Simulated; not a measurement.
**LaCoO3: P on an O site**

Computed with a plane-wave PAW code (scalar-relativistic, PAW set soft_2): PBEsol, collinear spin, 420 eV cutoff, k-mesh 4×4×4 shifted by half a step.

The relaxed host crystal (no gap at this level of theory):

```yaml
crystal:
  lattice:
    - [3.77171, 0.00000, 0.00000]
    - [0.00000, 3.77171, 0.00000]
    - [0.00000, 0.00000, 3.77171]
  atoms:
    - { symbol: La, position: [0.00000, 0.00000, 0.00000] }
    - { symbol: Co, position: [0.50000, 0.50000, 0.50000] }
    - { symbol: O, position: [0.00000, 0.50000, 0.50000] }
    - { symbol: O, position: [0.50000, 0.50000, 0.00000] }
    - { symbol: O, position: [0.50000, 0.00000, 0.50000] }
```

Supercell of 20 atoms, rows of the matrix [[-1,1,1],[1,-1,1],[1,1,-1]] times the cell vectors; P on an O site at (0.000, 0.500, 0.500) in fractions of the cell above. Atoms are relaxed at the host's cell, from a start shaken by 0.05 Å near the defect.

Distances from the P atom (Å), by shell of the perfect crystal:

| shell | perfect crystal | relaxed, charge 0 |
| --- | --- | --- |
| 2 Co | 1.89 | 1.93 |

| charge | moment of the cell (μB) | moment on P (μB) | gap of the cell on the mesh (eV) |
| --- | --- | --- | --- |
| 0 | 1.28 | 0.01 | 0.00 |

No formation energy is given, since most atoms moved, so the host may distort by itself.

Relaxed cell at charge 0:

```
LaCoO3 P_O charge 0
1.0
    -3.7717    3.7717    3.7717
     3.7717   -3.7717    3.7717
     3.7717    3.7717   -3.7717
La Co P O
4 4 1 11
Direct
  0.9426 0.9570 0.9875
  0.4596 0.4933 0.9681
  0.5367 0.0075 0.5310
  0.0247 0.5395 0.4871
  0.5133 0.5070 0.5080
  0.0061 0.0092 0.5016
  0.0061 0.5063 0.9988
  0.5133 0.0072 0.0082
  0.4347 0.2143 0.2222
  0.0324 0.7791 0.2552
  0.9989 0.2276 0.7731
  0.4938 0.7537 0.7420
  0.2127 0.2828 0.4991
  0.7902 0.7554 0.5377
  0.7902 0.2543 0.0367
  0.2128 0.7155 0.9318
  0.7152 0.4778 0.7689
  0.2903 0.0240 0.7298
  0.2903 0.5624 0.2681
  0.7152 0.9482 0.2392
```

Caveats: most atoms moved far, the host may distort by itself; small supercell, so energies and levels can be off by tenths of an eV; one random start near the defect, so other minima are possible; the structure is a trial one, which the measured volume doesn't suit well.

Wall times, where recorded: PBEsol cell relaxation (2 runs, 5 atoms), 4.6 to 6 s each; PBEsol single point (20 atoms), 6.6 s; PBEsol relaxation (20 atoms), 19 min. They ran on 8 threads of Arm Neoverse V1. Launch command: `dft run input.yaml --threads 8 --pin off --max-ram 14336MiB --backend cpu --events-out ev --progress --plain --runs-dir out`. Each time covers all that its run computed. The machines were shared with other jobs. The program was a development build.
